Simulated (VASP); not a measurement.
Runs of VASP 6.6.1 on BiPd. The structure is cubic, space group Fm-3m (No. 225). Conventional cell: a = 5.816 Å, b = 5.816 Å, c = 5.816 Å, α = 90.00°, β = 90.00°, γ = 90.00°. Bi (site symmetry m-3m) has 6 Pd at 2.91 Å as nearest neighbours. Around Pd (site symmetry m-3m) lie 6 Bi at 2.91 Å. The cell was built by a generator and needn't be a form met in nature.

```tsv
task	level	cell	k mesh	cutoff (eV)	smearing	grid for exact exchange (PRECFOCK)	exchange at q = 0	mesh quality	gap on the mesh (eV)	pressure (GPa)
relaxation of cell and atoms	PBE	relaxed	8 × 8 × 8	600	methfessel-paxton 0.1 eV	-	-	not flagged	none	0.0
single point	PBE	as given	8 × 8 × 8	520	fermi-dirac 0.05 eV	-	-	not flagged	none	(a)
band structure	PBE0	as given	4 × 4 × 4	520	gaussian 0.1 eV	Fast	truncated	coarse	-	-5.6
relaxation of the atoms	RPBE	atoms relaxed	8 × 8 × 8	520	methfessel-paxton 0.1 eV	-	-	not flagged	none	-1.1
```

Alike in all rows: potentials or basis VASP PAW PBE potentials, release 64 (Bi_d, Pd); no spin polarisation.

Question: Fill in the values left out.

Answer: (a) -3.4.

Caveats: some runs use coarse meshes; spin-orbit coupling is left out, which moves the levels of the heavy elements; the PAW data sets were made with another functional, which shifts forces and pressure a little (some runs).

A k mesh can miss the band edges, and the runs leave out spin-orbit coupling on Bi, Pd.

A gap of «none» marks a metal or a gap under the smearing width.

Not every run made on this cell is shown here.

Wall time of the runs with 2 atoms in the input: RPBE relaxation, 9.4 s; PBE single point, 14 s; PBE cell relaxation, 55 s; PBE0 band structure, 40 min. They ran on one MPI rank of Intel Xeon 6975P-C (Granite Rapids). Launch command: `mpirun -np 1 vasp_std > vasp.out`. The times give a sense of scale, and aren't a controlled comparison. The hosts were shared with other jobs, which can slow a run.
